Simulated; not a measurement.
Method: DFT PBE, scalar-relativistic, plane waves, PAW. All cells share a 420 eV cutoff and Γ-centred k meshes spaced about 0.3 Å⁻¹ or finer (0.25 for metals, 2π included). Collinear spin where magnetic atoms keep a moment.

Temperature and zero-point effects are left out.

Compare these two cells of Be2RuS4, each relaxed at this level.

A. (no moments)

```yaml
crystal:
  lattice:
    - [3.28601, 1.89718, 2.98292]
    - [-3.28601, 1.89718, 2.98292]
    - [0.00000, -3.79435, 2.98292]
  atoms:
    - { symbol: Be, position: [0.77746, 0.77746, 0.77746] }
    - { symbol: Be, position: [0.22254, 0.22254, 0.22254] }
    - { symbol: Ru, position: [0.50000, 0.50000, 0.50000] }
    - { symbol: S, position: [0.50000, 0.50000, 0.00000] }
    - { symbol: S, position: [0.00000, 0.50000, 0.50000] }
    - { symbol: S, position: [0.50000, 0.00000, 0.50000] }
    - { symbol: S, position: [0.00000, 0.00000, 0.00000] }
```

B. (ferromagnetic moments up to 0.7 μB)

```yaml
crystal:
  lattice:
    - [3.33123, -4.81719, 0.00000]
    - [3.33123, 4.81719, 0.00000]
    - [0.00000, 0.00000, 3.25888]
  atoms:
    - { symbol: Be, position: [0.50000, 0.00000, 0.50000] }
    - { symbol: Be, position: [0.00000, 0.50000, 0.50000] }
    - { symbol: Ru, position: [0.00000, 0.00000, 0.00000] }
    - { symbol: S, position: [0.24576, 0.75424, 0.00000] }
    - { symbol: S, position: [0.75424, 0.24576, 0.00000] }
    - { symbol: S, position: [0.25617, 0.25617, 0.50000] }
    - { symbol: S, position: [0.74382, 0.74382, 0.50000] }
```

Problem. Which is lower in energy, and by how much?

Solution. B is lower, by 158 meV/atom. A has space group R-3m (No. 166), 15.9 Å³/atom and no gap on its mesh; B has space group Cmmm (No. 65), 14.9 Å³/atom and no gap. Counting S atoms around Be and Ru (those within 1.25 times the shortest such distance or 1.15 times the sum of covalent radii, 1.27 where that leaves under three), A has Be 4, Ru 6 and B has Be 6, Ru 6. Their magnetic states differ too, which can make part of the margin. The denser one is the lower, and pressure would at first widen the difference. In A, Be has 1 S at 1.99 Å, 3 S at 2.14 Å and 1 Ru at 2.48 Å; Ru is surrounded by 6 S at 2.41 Å and 2 Be at 2.48 Å; S on a site of symmetry 2/m is surrounded by 2 Be at 2.14 Å and 2 Ru at 2.41 Å; 1 more site not described. In B, Be is surrounded by 6 S at 2.33–2.41 Å; Ru has 6 S at 2.36–2.37 Å; S on a site of symmetry m2m has 4 Be at 2.33 Å and 1 Ru at 2.37 Å; 1 more site not described. Both come from trial cells of a structure search, whose lowest cell (R-3m, 19.4 Å³/atom) lies 0.31 eV/atom below the lower of the two.

Another magnetic order may lie lower. Cells relaxed within their symmetry can be saddle points. Some structure types and database cells were kept out of the candidates from the start, so a known form may be missing.

Time and hardware: 3 of the runs behind this (PBE cell relaxation; inputs of 7 atoms) needed 13 to 88 s of wall time each, on one thread of AMD EPYC 9R45 (Zen 5). Launch command: `dft run input.yaml --threads 1 --pin off --max-ram 2560MiB --backend cpu --events-out ev --progress --plain --runs-dir out`. The hosts were shared with other jobs. The program was a development build.
